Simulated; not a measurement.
Computed with DFT PBE, scalar-relativistic, plane waves, PAW. All cells share a 420 eV cutoff and Γ-centred k meshes spaced at most about 0.3 Å⁻¹ (2π included). No spin polarisation in the final relaxations.

Temperature and zero-point effects are left out. All come from trial cells, and lower structures may exist.

Task: These unrelaxed guesses for InGa2N3 are each relaxed within their symmetry. Order them by the energy at which they end, lowest first.
A.

Space group P6_3mc (No. 186). a = 3.535 Å, b = 3.535 Å, c = 17.269 Å, α = 90.00°, β = 90.00°, γ = 120.00°
| atom | site | symmetry | x | y | z |
| --- | --- | --- | --- | --- | --- |
| In | 2b | 3m. | 0.6667 | 0.3333 | 0.8330 |
| Ga | 2b | 3m. | 0.6667 | 0.3333 | 0.1664 |
| Ga | 2b | 3m. | 0.6667 | 0.3333 | 0.4997 |
| N | 2b | 3m. | 0.6667 | 0.3333 | 0.2920 |
| N | 2b | 3m. | 0.6667 | 0.3333 | 0.6253 |
| N | 2b | 3m. | 0.6667 | 0.3333 | 0.9586 |

B.

Space group I-4m2 (No. 119). a = 3.532 Å, b = 3.532 Å, c = 14.985 Å, α = 90.00°, β = 90.00°, γ = 90.00°
```
atom  site  symmetry       x       y       z
  In    2a      -4m2  0.0000  0.0000  0.0000
  Ga    4e      2mm. 0.5000  0.5000  0.1667
   N    2d      -4m2  0.5000  0.0000  0.2500
   N    4f      2mm. 0.0000  0.5000  0.4167
```

Result: B (ends in I-4m2, 0 meV/atom), A (ends in P6_3mc, 20 meV/atom).

Cells relaxed within their symmetry can be saddle points. Some structure types and database cells were kept out of the candidates from the start, so a known form may be missing.

Run times: of two of the runs behind this (PBE cell relaxation; inputs of 6 to 12 atoms), the shorter needed 3 min of wall time and the longer 5.3 min, on one thread of Arm Neoverse V2. Launch command: `dft run input.yaml --threads 1 --pin off --max-ram 2560MiB --backend cpu --events-out ev --progress --plain --runs-dir out`. The hosts were shared with other jobs. The program was a development build.
